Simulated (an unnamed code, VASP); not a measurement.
# Cross-check of C214N between VASP and the unnamed code, part 2 of 2

Wanted: the spread between two codes on one cell, functional and k mesh. The cell is taken from a series of runs on this material, whose earlier steps may have relaxed, scaled, displaced or heated it; both programs get it as it stands.

VASP 6.6.1 and the unnamed code.

So far: Starting point; the unnamed code: single point, PBE.

### Step 3. VASP: single point, PBE

Level of this step: PBE, spin-polarised from a ferrimagnetic start; plane waves and PAW (C, N) (VASP).

The same cell, functional, mesh and smearing now go to VASP, with its own data sets.

Lines of VASP's logs that name or quote its potential files are left out.

The input, INCAR:

```
SYSTEM = C214N
PREC = Accurate
ENCUT = 520
EDIFF = 1E-06
NELM = 200
ISMEAR = -1
SIGMA = 0.01
LREAL = Auto
ALGO = Normal
GGA = PE
NBANDS = 581
ISPIN = 2
MAGMOM = 0 0 0 0 0 -0 -0 -0 0 0 0 0 0 -0 0 0 0 -0 0 0 0 -0 0 -0 -0 0 0 0 -0 -0 -0 -0 0 0 0 0 -0 -0 -0 -0.01 0 0 -0 0.02 0 -0 -0 -0 0 0 0 0 -0 -0 -0 -0 0 0 0.02 -0 0 -0 -0 -0 0 0 0 0 -0 0 -0 -0 0 0 0 0 0 0 0 -0 -0 -0 -0 -0 0 0 0 0 0 0 -0 -0.02 -0 0 0 0 0 0 0 0 -0 -0.01 -0 -0 0.26 -0.17 0.26 -0 0 -0 0 0 0 0 -0 -0 -0 0 0 -0 0.02 0 0 -0 -0 -0 0.01 0 0.01 0 -0 -0 -0 -0 0.02 0 0 -0 0 0 -0 0 0 0 0 -0 0 -0 0 -0 0 -0.02 -0 0 -0 0 0 0 -0 -0 -0 -0 -0 0 0 0 0 0.02 -0 0 0 -0 -0 -0 0 0 0 0 -0 0 -0 -0 -0.02 0 -0 0 -0 -0 0 -0 0 0 0 0 -0 -0 -0 0 0.02 -0 0 0 0 0 -0 0 0 0 0 0 0 0 -0 0 0.01
LORBIT = 11
LWAVE = .FALSE.
LCHARG = .FALSE.
ISIF = 2
NUPDOWN = 1
LASPH = .TRUE.
GGA_COMPAT = .FALSE.
```

The input, POSCAR:

```
C214N
1.0
   10.7146870143      0.0000000000      0.0000000000
    0.0000000000     10.7146870143      0.0000000000
    0.0000000000      0.0000000000     10.7146870143
C N
214 1
Direct
    0.0000579825      0.9997666457      0.9998682697
    0.9997974636      0.1663396616      0.1664077222
[... 3 atom lines left out ...]
    0.0830989000      0.2496627710      0.2497993784
    0.2498610801      0.0826508958      0.2496713641
    0.2499890954      0.2496627736      0.0829091792
[... 3 atom lines left out ...]
    0.1658580478      0.1654160485      0.3326154572
[... 1 atom line left out ...]
    0.0843785596      0.2501549992      0.5825573628
    0.2502757689      0.0839462791      0.5826651993
    0.2507036157      0.2501949324      0.4139628949
[... 10 atom lines left out ...]
    0.1662284123      0.3324738649      0.1660386864
[... 2 atom lines left out ...]
    0.0844655649      0.5825137720      0.2502583511
    0.2513060475      0.4140665687      0.2511163172
    0.2504480679      0.5825137744      0.0842758564
[... 2 atom lines left out ...]
    0.1681627959      0.3341427500      0.4987197888
    0.1683379079      0.4987127437      0.3344078900
    0.0839369598      0.4165949630      0.4166517611
[... 1 atom line left out ...]
    0.2516948341      0.4178758202      0.5820837197
    0.2515884719      0.5826249582      0.4178724938
[... 33 atom lines left out ...]
    0.3328051630      0.1654160544      0.1656683275
[... 3 atom lines left out ...]
    0.4141526155      0.2501949304      0.2505138793
    0.5828548968      0.0839462727      0.2500860394
    0.5827470633      0.2501549856      0.0841888477
[... 1 atom line left out ...]
    0.3341754184      0.1672937337      0.4986748485
[... 1 atom line left out ...]
    0.4988645742      0.1672937316      0.3339857020
    0.4167832063      0.0833190127      0.4165934926
    0.4172596712      0.2510669414      0.5822799420
[... 1 atom line left out ...]
    0.5824697293      0.2510669043      0.4170699428
[... 9 atom lines left out ...]
    0.3345975956      0.4987127186      0.1681481800
    0.4989094878      0.3341427394      0.1679730656
[... 1 atom line left out ...]
    0.4168414716      0.4165949589      0.0837472273
    0.4180621867      0.5826249026      0.2513988114
    0.5822734477      0.4178757964      0.2515051308
[... 1 atom line left out ...]
    0.3281996007      0.5067016445      0.5061581745
    0.5089086579      0.3241437255      0.5087188066
    0.5063479099      0.5067015437      0.3280100002
    0.4163753310      0.5831788972      0.5827355257
    0.5822969396      0.4170361723      0.5821071897
    0.5829252512      0.5831788788      0.4161856481
    0.3339411081      0.3339578585      0.6660104602
[... 2 atom lines left out ...]
    0.4996618619      0.4999078165      0.6661874232
    0.4168966028      0.4167598281      0.7496520266
[... 11 atom lines left out ...]
    0.3340196147      0.6660838598      0.3338299377
[... 1 atom line left out ...]
    0.5000334600      0.6664403335      0.4998437723
[... 1 atom line left out ...]
    0.4169443750      0.7497749028      0.4167546707
[... 43 atom lines left out ...]
    0.6662001979      0.3339578138      0.3337513890
    0.6663771574      0.4999078200      0.4994721772
[... 38 atom lines left out ...]
    0.3274678607      0.3257056408      0.3272781324
```

The input, KPOINTS:

```
Automatic mesh
0
Gamma
1 1 1
0 0 0
```

The projector-augmented-wave data sets are C and N (PBE family, release 64).

Command:

```bash
$ export OMP_NUM_THREADS=3
$ mpirun -np 1 vasp_gam
```

What it wrote:

```text
[banner, memory and clock lines left out]
running    1 mpi-ranks, on    1 nodes
[...]
Offloading initialized ...    1 GPUs detected
[...]
LDA part: xc-table for (Slater+PW92), standard interpolation
 POSCAR, INCAR and KPOINTS ok, starting setup
[...]
entering main loop
       N       E                     dE             d eps       ncg     rms          rms(c)
DAV:   1     0.615679051695E+04    0.61568E+04   -0.52441E+05  2324   0.154E+03
DAV:   2    -0.141962230321E+04   -0.75764E+04   -0.70983E+04  3062   0.353E+02
DAV:   3    -0.200043478950E+04   -0.58081E+03   -0.57425E+03  2928   0.928E+01
DAV:   4    -0.201406061994E+04   -0.13626E+02   -0.13560E+02  2904   0.155E+01
[...]
DAV:  20    -0.194661234879E+04   -0.20168E-05   -0.14769E-05  2736   0.374E-03    0.148E-02
DAV:  21    -0.194661234495E+04    0.38435E-05   -0.69193E-06  2464   0.256E-03    0.140E-02
DAV:  22    -0.194661234500E+04   -0.51479E-07   -0.92471E-06  2320   0.245E-03
   1 F= -.19466123E+04 E0= -.19466123E+04  d E =-.507318E-11  mag=     1.0000
```

From OUTCAR (step 3):

```text
 magnetization (x)
# of ion       s       p       d       tot
------------------------------------------
    1        0.000   0.000   0.000   0.000
    2        0.000   0.000   0.000   0.000
    3       -0.000   0.000   0.000   0.000
    4        0.000   0.000   0.000   0.000
    5       -0.000   0.000   0.000   0.000
    6       -0.000  -0.000   0.000  -0.000
[...]
213       -0.000  -0.000   0.000  -0.000
  214       -0.000   0.000   0.000   0.000
  215        0.002   0.015   0.000   0.017
--------------------------------------------------
tot          0.078   0.551   0.000   0.629
```

The run ends at a pressure of 0.89 GPa, with forces up to 1.5 eV/Å.

### Step 4. Side by side

Known differences besides the potentials themselves: VASP starts from the moments at which the unnamed code ended; the cutoff is 420 eV in the unnamed code and 520 eV in VASP (PREC = Accurate, projectors in real space); site moments are counted in spheres of each program's own size. Total energies have different zeros and are not compared.

The two programs side by side:

```
                             quantity  unnamed  VASP  difference
total moment, fixed by the input (μB)    1.00   1.00        0.00
                  moment on C107 (μB)    0.26   0.35       -0.09
                  moment on C105 (μB)    0.26   0.35       -0.09
                  moment on C106 (μB)   -0.17  -0.23       +0.06
```

Forces on 9 of the 215 atoms, those with the largest forces and the largest differences (eV/Å; atoms numbered as in POSCAR):

```
atom         unnamed x, y, z            VASP x, y, z
 C16  -0.138, -0.161, -0.371  -0.139, -0.162, -0.344
 C31  -0.215, -0.551, -0.215  -0.214, -0.533, -0.214
 C40  -0.001, -0.160, -0.592  -0.005, -0.157, -0.595
 C78  -0.371, -0.161, -0.138  -0.344, -0.162, -0.139
C102  -0.592, -0.160, -0.001  -0.595, -0.157, -0.005
C105    0.060, -0.169, 0.846    0.058, -0.183, 0.829
C106   -0.137, 1.482, -0.137   -0.157, 1.488, -0.157
C107    0.846, -0.169, 0.060    0.829, -0.183, 0.058
C109    0.243, -0.446, 0.243    0.256, -0.447, 0.256
```

The forces differ by 4.4 meV/Å r.m.s., which is 4.2 % of the r.m.s. force of 0.105 eV/Å (both taken over all components).

### Step 5. Summary of results

| Item | Value |
| --- | --- |
| r.m.s. force difference (single point, PBE) | 4.4 meV/Å |

What this shows: The r.m.s. force difference is 4.4 meV/Å (single point, PBE), within the 12 meV/Å picked in this series as the mark of a large difference. Such differences can come from data sets, numerical settings and the points named under the comparisons, not from the functional's error against experiment.

[Lines on the potential files, build, host, timing and source positions are cut from VASP's logs without a mark.]

[Logs are printed without paths, hosts, clocks, repeated set-up lines and the standing remarks that a program may print on its own settings, such as how far it seeks lower states.]

[Hosts, paths, dates, database ids (printed as entryN), source tags and the programs' standing remarks are cut or masked in the printed files.]

[VASP runs that did not converge can be left out without a line of their own.]
